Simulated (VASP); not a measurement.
# Si3N4 (I4_1/amd) in VASP: single point with PBE

Aim: the single point of Si3N4 with PBE.

Program: VASP 6.6.1. These are calculated values, not measurements. Logs are shortened: lines on timing, memory, paths and dates and some standing lists are left out, and cuts for length are marked.

**1. The crystal as given**

It takes space group I4_1/amd (No. 141, tetragonal). The conventional cell has a = 5.101 Å, b = 5.101 Å, c = 8.354 Å, α = 90.00°, β = 90.00°, γ = 90.00°. Si (site symmetry -4m2) is surrounded by 4 N at 1.81 Å. Around Si (site symmetry 2/m) lie 4 N at 1.71 Å. N (site symmetry m) is surrounded by 3 Si at 1.71 to 1.81 Å.

The cell was built by a generator and needn't be a form met in nature.

**2. Single point, PBE**

The input, INCAR:

```
PREC = Accurate
ENCUT = 520
EDIFF = 1E-6
ISMEAR = 0
SIGMA = 0.1
LREAL = F
LASPH = T
NELM = 100
ALGO = Fast
ISIF = 2
LWAVE = F
LCHARG = F
GGA = PE
NBANDS = 45
```

The input, KPOINTS:

```
Automatic mesh
0
Gamma
  6 6 6
```

The input, POSCAR:

```
Si3N4
1.0
   -2.5503329400      2.5503329400      4.1769722800
    2.5503329400     -2.5503329400      4.1769722800
    2.5503329400      2.5503329400     -4.1769722800
Si N
6 8
Direct
    0.0000000000      0.0000000000      0.0000000000
    0.7500000000      0.2500000000      0.5000000000
    0.8750000000      0.6250000000      0.2500000000
    0.3750000000      0.6250000000      0.2500000000
    0.3750000000      0.6250000000      0.7500000000
    0.3750000000      0.1250000000      0.7500000000
    0.6061000200      0.3839000000      0.2222000200
    0.1339000000      0.4116999800      0.2777999800
    0.1616999800      0.3839000000      0.7777999800
    0.1339000000      0.8561000200      0.7222000200
    0.1438999800      0.8661000000      0.2777999800
    0.6161000000      0.3938999800      0.7777999800
    0.5883000200      0.8661000000      0.7222000200
    0.6161000000      0.8383000200      0.2222000200
```

Potentials or basis: VASP PAW PBE potentials, release 64 (Si, N).

Launch:

```console
> cat potpaw_PBE.64/Si/POTCAR potpaw_PBE.64/N/POTCAR > POTCAR
> mpirun -np 1 vasp_std > vasp.out
```

OUTCAR:

```text
PREC = Accurate
   ENCUT = 520
   EDIFF = 1E-6
   ISMEAR = 0
   LREAL = F
   LASPH = T
   NELM = 100
   ISIF = 2
   GGA = PE

 ion  position               nearest neighbor table
   1  0.000  0.000  0.000-  10 1.81  11 1.81   8 1.81  13 1.81   6 3.04   3 3.04   5 3.04   3 3.04
                             4 3.04   6 3.04   5 3.04   4 3.04
   2  0.750  0.250  0.500-   7 1.81  12 1.81   9 1.81  14 1.81   3 3.04   6 3.04   5 3.04   6 3.04
                             4 3.04   3 3.04   4 3.04   5 3.04
   3  0.875  0.625  0.250-   8 1.71  14 1.71  12 1.71  10 1.71   7 2.02  11 2.02   5 2.55   5 2.55
                             6 2.76   4 2.76   4 2.76   6 2.76   2 3.04   1 3.04   1 3.04   2 3.04
   4  0.375  0.625  0.250-   7 1.71  11 1.71   9 1.71  13 1.71   8 2.02  14 2.02   6 2.55   6 2.55
                             3 2.76   5 2.76   5 2.76   3 2.76   1 3.04   2 3.04   1 3.04   2 3.04
   5  0.375  0.625  0.750-  10 1.71  12 1.71   8 1.71  14 1.71  13 2.02   9 2.02   3 2.55   3 2.55
                             6 2.76   4 2.76   6 2.76   4 2.76   1 3.04   2 3.04   1 3.04   2 3.04
   6  0.375  0.125  0.750-   9 1.71  13 1.71  11 1.71   7 1.71  12 2.02  10 2.02   4 2.55   4 2.55
                             5 2.76   5 2.76   3 2.76   3 2.76   1 3.04   2 3.04   2 3.04   1 3.04
   7  0.606  0.384  0.222-   4 1.71   6 1.71   2 1.81   3 2.02
   8  0.134  0.412  0.278-   3 1.71   5 1.71   1 1.81   4 2.02
   9  0.162  0.384  0.778-   6 1.71   4 1.71   2 1.81   5 2.02
  10  0.134  0.856  0.722-   5 1.71   3 1.71   1 1.81   6 2.02
  11  0.144  0.866  0.278-   4 1.71   6 1.71   1 1.81   3 2.02
  12  0.616  0.394  0.778-   5 1.71   3 1.71   2 1.81   6 2.02
  13  0.588  0.866  0.722-   6 1.71   4 1.71   1 1.81   5 2.02
  14  0.616  0.838  0.222-   3 1.71   5 1.71   2 1.81   4 2.02

  LATTYP: Found a body centered tetragonal cell.
 ALAT       =     5.1006658800
 C/A-ratio  =     1.6378145043

  Lattice vectors:

 A1 = (  -2.5503329400,   2.5503329400,   4.1769722800)
 A2 = (   2.5503329400,  -2.5503329400,   4.1769722800)
 A3 = (   2.5503329400,   2.5503329400,  -4.1769722800)

Analysis of symmetry for initial positions (statically):
=====================================================================
 Subroutine PRICEL returns:
 Original cell was already a primitive cell.

 Routine SETGRP: Setting up the symmetry group for a
 body centered tetragonal supercell.

 Subroutine GETGRP returns: Found 16 space group operations
 (whereof  8 operations were pure point group operations)
 out of a pool of 16 trial point group operations.

The static configuration has the point symmetry D_2d.
 The point group associated with its full space group is D_4h.

Analysis of symmetry for dynamics (positions and initial velocities):
=====================================================================
 Subroutine PRICEL returns:
 Original cell was already a primitive cell.

 Routine SETGRP: Setting up the symmetry group for a
 body centered tetragonal supercell.

 Subroutine GETGRP returns: Found 16 space group operations
 (whereof  8 operations were pure point group operations)
 out of a pool of 16 trial point group operations.

The dynamic configuration has the point symmetry D_2d.
 The point group associated with its full space group is D_4h.

 Subroutine INISYM returns: Found 16 space group operations
 (whereof  8 operations are pure point group operations),
 and found     1 'primitive' translations

----------------------------------------------------------------------------------------

                                     Primitive cell

  volume of cell :     108.6714

  direct lattice vectors                    reciprocal lattice vectors
    -2.550332940  2.550332940  4.176972280     0.000000000  0.196052834  0.119703931
     2.550332940 -2.550332940  4.176972280     0.196052834  0.000000000  0.119703931
     2.550332940  2.550332940 -4.176972280     0.196052834  0.196052834  0.000000000

  length of vectors
     5.518649621  5.518649621  5.518649621     0.229707955  0.229707955  0.277260576

  position of ions in fractional coordinates (direct lattice)
     0.000000000  0.000000000  0.000000000
     0.750000000  0.250000000  0.500000000
     0.875000000  0.625000000  0.250000000
     0.375000000  0.625000000  0.250000000
     0.375000000  0.625000000  0.750000000
     0.375000000  0.125000000  0.750000000
     0.606100020  0.383900000  0.222200020
     0.133900000  0.411699980  0.277799980
     0.161699980  0.383900000  0.777799980
     0.133900000  0.856100020  0.722200020
     0.143899980  0.866100000  0.277799980
     0.616100000  0.393899980  0.777799980
     0.588300020  0.866100000  0.722200020
     0.616100000  0.838300020  0.222200020

  ion indices of the primitive-cell ions
   primitive index   ion index
                 1           1
                 2           2
                 3           3
                 4           4
                 5           5
                 6           6
                 7           7
                 8           8
                 9           9
                10          10
                11          11
                12          12
                13          13
                14          14

----------------------------------------------------------------------------------------

 KPOINTS: Automatic mesh

Automatic generation of k-mesh.
 Grid dimensions read from file:
 generate k-points for:    6    6    6

 Generating k-lattice:

  Cartesian coordinates                     Fractional coordinates (reciprocal lattice)
     0.000000000  0.032675472  0.019950655     0.166666667  0.000000000 -0.000000000
     0.032675472  0.000000000  0.019950655     0.000000000  0.166666667 -0.000000000
     0.032675472  0.032675472  0.000000000     0.000000000  0.000000000  0.166666667

  Length of vectors
     0.038284659  0.038284659  0.046210096

  Shift w.r.t. Gamma in fractional coordinates (k-lattice)
     0.000000000  0.000000000  0.000000000

 Subroutine IBZKPT returns following result:
 ===========================================

 Found     30 irreducible k-points:

 Following reciprocal coordinates:
            Coordinates               Weight
  0.000000  0.000000  0.000000      1.000000
  0.166667  0.000000 -0.000000      8.000000
  0.333333 -0.000000  0.000000      8.000000
  0.500000  0.000000 -0.000000      4.000000
  0.166667  0.166667  0.000000      8.000000
  0.333333  0.166667  0.000000     16.000000
[... 16 lines left out ...]
 -0.333333 -0.333333  0.166667      8.000000
 -0.166667 -0.333333  0.166667      8.000000
 [... further k-points ...]
   k-points           NKPTS =     30   k-points in BZ     NKDIM =     30   number of bands    NBANDS=     45
   number of dos      NEDOS =    301   number of ions     NIONS =     14
   total plane-waves  NPLWV =  74088
   dimension x,y,z NGX =    42 NGY =   42 NGZ =   42
   dimension x,y,z NGXF=    84 NGYF=   84 NGZF=   84
   ions per type =               6   8
   NGX,Y,Z   is equivalent  to a cutoff of  12.65, 12.65, 12.65 a.u.
   NGXF,Y,Z  is equivalent  to a cutoff of  25.30, 25.30, 25.30 a.u.
 SYSTEM =  unknown system
   PREC   = accura    normal or accurate (medium, high low for compatibility)
   ISTART =      0    job   : 0-new  1-cont  2-samecut
   ICHARG =      2    charge: 1-file 2-atom 10-const
   ISPIN  =      1    spin polarized calculation?
   LNONCOLLINEAR =      F non collinear calculations
   LSORBIT =      F    spin-orbit coupling
   LASPH  =      T    aspherical Exc in radial PAW
   ENCUT  =  520.0 eV  38.22 Ry    6.18 a.u.  10.26 10.26 10.26*2*pi/ulx,y,z
   NELM   =    100;   NELMIN=  2; NELMDL= -5     # of ELM steps
   EDIFF  = 0.1E-05   stopping-criterion for ELM
[... 8 lines left out ...]
   TEBEG  =    0.0;   TEEND  =   0.0 temperature during run
   PSTRESS=    0.0 pullay stress
   NELECT =      64.0000    total number of electrons
   NUPDOWN=      -1.0000    fix difference up-down
   EMIN   =  10.00;   EMAX   =-10.00  energy-range for DOS
   EFERMI =   0.00;   METHOD = LEGACY
   ISMEAR =     0;   SIGMA  =   0.10  broadening in eV -4-tet -1-fermi 0-gaus
   EFERMI_NEDOS =   21; number of points for ismear=-14 and -15
   IALGO  =     68    algorithm
   IMIX   =      4    mixing-type and parameters
     AMIX     =   0.40;   BMIX     =  1.00
     AMIX_MAG =   1.60;   BMIX_MAG =  1.00
  volume/ion in A,a.u.               =       7.76        52.38
  Fermi-wavevector in a.u.,A,eV,Ry     =   1.372239  2.593155 25.620307  1.883039
  Thomas-Fermi vector in A             =   2.497864
   LORBIT       =      0    0 simple, 1 ext, 2 COOP (PROOUT), +10 PAW based schemes
   GGA     = PE    functional components
   LHFCALC =     F    Hartree Fock is set to
   AEXX    =    0.0000 exact exchange contribution
   IVDW    =     0    specifies the selected vdW correction
   LEPSILON=     F    determine dielectric tensor
   LRPA    =     F    only Hartree local field effects (RPA)
 non-spin polarized calculation
 RMM-DIIS sequential band-by-band and
 Gauss-broadening in eV      SIGMA  =   0.10
  energy-cutoff  :      520.00
  volume of cell :      108.67
 maximum number of plane-waves:      2959
 NGX is ok and might be reduce to    42
   NGX = 21   NGY = 21   NGZ = 21

 number of electron      63.9999997 magnetization

 Free energy of the ion-electron system (eV)
  ---------------------------------------------------
  ext. energy  EPLUGINS =         0.00000000
  ---------------------------------------------------
  free energy    TOTEN  =      -107.48858764 eV

  energy without entropy =     -107.48858764  energy(sigma->0) =     -107.48858764

 E-fermi :  11.1868     XC(G=0): -12.5809

 val. band max:       10.7489842362   @ k =   0.0000   0.0000   0.0000
 cond. band min:      13.6455358754   @ k =   0.0000   0.0000   0.0000
 fundamental gap:      2.8965516392
 Fermi energy:        11.1868096929

 k-point     1 :       0.0000    0.0000    0.0000
  band No.  band energies     occupation
      1      -9.6973      2.00000
      2      -6.2235      2.00000
      3      -5.5001      2.00000
      4      -5.1517      2.00000
      5      -4.7701      2.00000
      6      -4.7701      2.00000
[... 36 lines left out ...]
     43      18.9873      0.00000
     44      20.7212      0.00000

 k-point     2 :       0.1667    0.0000   -0.0000
  band No.  band energies     occupation
      1      -9.5478      2.00000
      2      -6.4641      2.00000
      3      -5.5727      2.00000
      4      -5.3112      2.00000
      5      -4.8522      2.00000
      6      -4.7052      2.00000
[... 36 lines left out ...]
     43      19.5162      0.00000
     44      20.7234      0.00000

 k-point     3 :       0.3333   -0.0000    0.0000
  band No.  band energies     occupation
      1      -9.1341      2.00000
      2      -7.1731      2.00000
      3      -5.6714      2.00000
      4      -5.5638      2.00000
      5      -4.8160      2.00000
      6      -4.5067      2.00000
[... 976 lines left out ...]
     43      19.9617      0.00000
     44      20.8003      0.00000

 k-point    24 :      -0.1667   -0.3333    0.1667
  band No.  band energies     occupation
      1      -9.2299      2.00000
      2      -7.0354      2.00000
      3      -5.8191      2.00000
      4      -5.5113      2.00000
      5      -4.8562      2.00000
      6      -4.7525      2.00000
[... 36 lines left out ...]
     43      19.9389      0.00000
     44      20.3184      0.00000

 [... further k-points ...]

 [bands above 44 left out]

------------------------ aborting loop because EDIFF is reached ----------------------------------------

  FORCE on cell =-STRESS in cart. coord.  units (eV):
  Direction    XX          YY          ZZ          XY          YZ          ZX
  --------------------------------------------------------------------------------------
  -------------------------------------------------------------------------------------
  Total       51.3821629     51.3821629     -6.0448503      0.0000000      0.0000000      0.0000000
  in kB      757.5435753    757.5435753    -89.1211510      0.0000000      0.0000000      0.0000000
  external PRESSURE =     475.3219999 kB  Pullay stress =       0.0000000 kB

 VOLUME and BASIS-vectors are now :
 -----------------------------------------------------------------------------
  energy-cutoff  :      520.00
  volume of cell :      108.67
      direct lattice vectors                 reciprocal lattice vectors
    -2.550332940  2.550332940  4.176972280     0.000000000  0.196052834  0.119703931
     2.550332940 -2.550332940  4.176972280     0.196052834  0.000000000  0.119703931
     2.550332940  2.550332940 -4.176972280     0.196052834  0.196052834  0.000000000

 POSITION                                       TOTAL-FORCE (eV/Angst)
 -----------------------------------------------------------------------------------
      0.00000      0.00000      0.00000         0.000000     -0.000000     -0.000000
      0.00000      2.55033      2.08849         0.000000     -0.000000      0.000000
      0.00000      1.27517      5.22122         0.000000     -0.000000      0.000000
      1.27517     -0.00000      3.13273         0.000000     -0.000000      0.000000
      2.55033      1.27517      1.04424         0.000000     -0.000000      0.000000
      1.27517      2.55033     -1.04424         0.000000     -0.000000     -0.000000
      0.00000      1.13337      3.20708         0.000000      5.278813     -1.066915
      1.41696     -0.00000      1.11859        -5.278813     -0.000000     -1.066915
      2.55033      1.41696     -0.96989         0.000000     -5.278813     -1.066915
      3.68370      0.00000      1.11859         5.278813     -0.000000     -1.066915
      2.55033     -1.13337      3.05838         0.000000     -5.278813      1.066915
      1.41696      2.55033      0.96989        -5.278813     -0.000000      1.066915
      2.55033      1.13337      3.05838         0.000000      5.278813      1.066915
      1.13337      0.00000      5.14687         5.278813     -0.000000      1.066915
 -----------------------------------------------------------------------------------
    total drift:                                0.000000     -0.000000      0.000000

  FREE ENERGIE OF THE ION-ELECTRON SYSTEM (eV)
  ---------------------------------------------------
  free  energy   TOTEN  =      -107.4885876417 eV

  energy  without entropy=     -107.4885876417  energy(sigma->0) =     -107.48858764
```

Run time: 4.4 min. Hardware: 1 thread of AMD EPYC 7R13 (Zen 3), shared host; peak memory 0.27 GiB.

What came out:

* Free energy: -107.4886 eV
* Pressure: 47.5 GPa
* Largest force: 5.386 eV/Å
* Band gap on the k mesh: 2.90 eV, direct

Forces on the atoms (eV/Å):
```
Si   0.000  0.000  0.000
Si   0.000  0.000  0.000
Si   0.000  0.000  0.000
Si   0.000  0.000  0.000
Si   0.000  0.000  0.000
Si   0.000  0.000  0.000
N    0.000  5.279 -1.067
N   -5.279  0.000 -1.067
N    0.000 -5.279 -1.067
N    5.279  0.000 -1.067
N    0.000 -5.279  1.067
N   -5.279  0.000  1.067
N    0.000  5.279  1.067
N    5.279  0.000  1.067
```

Levels at points of the mesh, in eV from the valence-band top:
| k point | band 28 | band 29 | band 30 | band 31 | band 32 | band 33 | band 34 | band 35 | band 36 | band 37 |
| --- | --- | --- | --- | --- | --- | --- | --- | --- | --- | --- |
| (0.00, 0.00, 0.00) | -0.90 | -0.71 | -0.70 | -0.70 | 0.00 | 2.90 | 2.90 | 4.16 | 4.52 | 5.00 |
| (0.50, 0.00, 0.00) | -1.44 | -1.36 | -1.04 | -0.95 | -0.72 | 4.44 | 4.90 | 5.40 | 6.38 | 6.66 |
| (0.50, 0.50, 0.00) | -2.51 | -1.54 | -1.54 | -1.50 | -1.50 | 5.90 | 5.90 | 6.62 | 6.62 | 7.28 |
| (0.50, 0.50, 0.50) | -1.53 | -1.04 | -1.04 | -0.94 | -0.94 | 5.57 | 5.57 | 6.17 | 6.17 | 8.07 |

Caveat: the pressure on the cell as given is tens of GPa; forces of over 1 eV/Å show positions far from the minimum, so gaps and moduli don't describe the material at rest. A k mesh can miss the band edges.
